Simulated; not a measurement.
Relaxed sheet of AlN (a trial structure of the honeycomb type), cell area A = 8.438 Å²:

```
CELL_PARAMETERS angstrom
3.12143 0.00000 0.00000
-1.56072 2.70324 0.00000
0.00000 0.00000 28.00000
ATOMIC_POSITIONS crystal
Al 0.33333 0.66667 0.50000
N 0.66667 0.33333 0.50000
```

The calculation used DFT PBE+D3(BJ), scalar-relativistic, plane waves, PAW. Plane waves to 420 eV, a k mesh through Γ of 9×9×1 on the computed 2-atom cell and Gaussian smearing (0.02 eV); no spin polarisation. No periodic images along c.

Under strain along x with y held, atoms relaxed, stress positive in compression; ΔE is the free energy at this smearing, of which the stress is the derivative:

```csv
strain (%),σxx (N/m),σyy (N/m),ΔE (meV/cell),thickness (Å)
-2,2.977,1.424,15.55,0.000
+2,-2.752,-1.231,14.70,0.000
```

Task: Which in-plane elastic constants follow from the stresses?

Result: Central differences over Δε = 0.04 give C11 = 143.2 N/m from the stress along the strain and C12 = 66.4 N/m from the stress across it. The sheet is hexagonal, so C22 = C11: Poisson's ratio is C12/C11 = 0.46, Young's modulus (C11² − C12²)/C11 = 112 N/m and the shear modulus (C11 − C12)/2 = 38.4 N/m.

Task: Do the energies agree?

Result: The second difference [ΔE(−ε) + ΔE(+ε)]/(A·ε²) = (15.55 + 14.70) meV/(8.438 Å² × 0.0004) × 16.02 N/m per eV/Å² = 143.6 N/m should equal C11 = 143.2 N/m; they differ by 0.2 %, so the two routes agree. The stress in compression and in tension differ in size because of the third-order constants.

Task: The gap on the k mesh is 3.003 eV at −2 %, 2.921 eV unstrained and 2.825 eV at +2 %. What is its slope?

Result: On the stretched side -48 meV a percent, on the compressed side -41 meV a percent.

The sheet resists a change of area much more than a change of shape, which is why Poisson's ratio is as high as 0.46 while the shear modulus is only 38.4 N/m. In a planar honeycomb, shear can be taken up largely by rotating bonds and opening angles, and the strongly polar Al–N bond, with its charge drawn towards nitrogen, puts up little directional resistance to this. Area strain has to change the bond lengths themselves. The larger stress in compression reflects the usual anharmonicity of a bond, whose repulsive wall is steeper than its attractive side.

The gap narrows steadily from compression to tension. This probably reflects weaker overlap in the longer bonds, which lowers the antibonding, s-like conduction edge relative to the N 2p valence states. The absolute gap is likely too small, as is usual for a semilocal functional, whereas its change with strain should be more reliable. The zero thickness under compression doesn't establish resistance to buckling, since atoms starting in a mirror plane feel no force out of it.

Wall-clock times with 2 atoms in the input, where recorded: PBE+D3(BJ) cell relaxation, 5.9 s on one thread of Intel Xeon 6975P-C (Granite Rapids); PBE+D3(BJ) relaxation (3 runs), 23 to 24 s each on one thread (processor not recorded). Launch command of the longest: `dft run input.yaml --threads 1 --pin off --max-ram 3072MiB --backend cpu --events-out ev --progress --plain --runs-dir out`. Each time covers all that its run computed. Some hosts were shared, and the program was a development build.
